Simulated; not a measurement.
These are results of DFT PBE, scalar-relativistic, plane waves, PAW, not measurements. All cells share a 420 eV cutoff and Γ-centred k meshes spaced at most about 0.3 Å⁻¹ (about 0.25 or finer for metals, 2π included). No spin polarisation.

Temperature and zero-point effects are left out.

Question: Order these relaxed structures of AlCl5 by energy, lowest first, with the energy over the lowest of them.
A. Space group P6/mmm (No. 191), hexagonal, a = 5.407 Å, c = 7.426 Å. Al has 6 Cl at 2.70 Å; around Cl on a site of symmetry mmm lie 2 Al at 2.70 Å and 4 Cl at 2.70 Å; Cl on a site of symmetry -6m2 has 3 Cl at 3.12 Å (long contacts).
B. Space group P-62m (No. 189), hexagonal, a = 9.349 Å, c = 2.920 Å. Al has 6 Cl at 2.33 Å and 2 Al at 2.92 Å; around Cl on a site of symmetry m2m lie 2 Al at 2.33 Å; Cl on a site of symmetry -6 has 2 Cl at 2.92 Å (long contacts).

Answer: B (0 meV/atom), A (881 meV/atom). Counting Cl atoms around Al (those within 1.25 times the shortest such distance or 1.15 times the sum of covalent radii; the shortest distance is added where it is long for a bond): B has Al 6; A has Al 6 from 2.7 Å. Both come from invented guesses.

Weakly bound directions are ill-defined at this level, which has no dispersion term (P-62m, P6/mmm), and this can change margins and order among such cells. A magnetic state wasn't ruled out in cells without spin, among them P-62m, P6/mmm. Cells relaxed within their symmetry can be saddle points. Some types were kept out of the candidates beforehand, so the set may lack a known form.
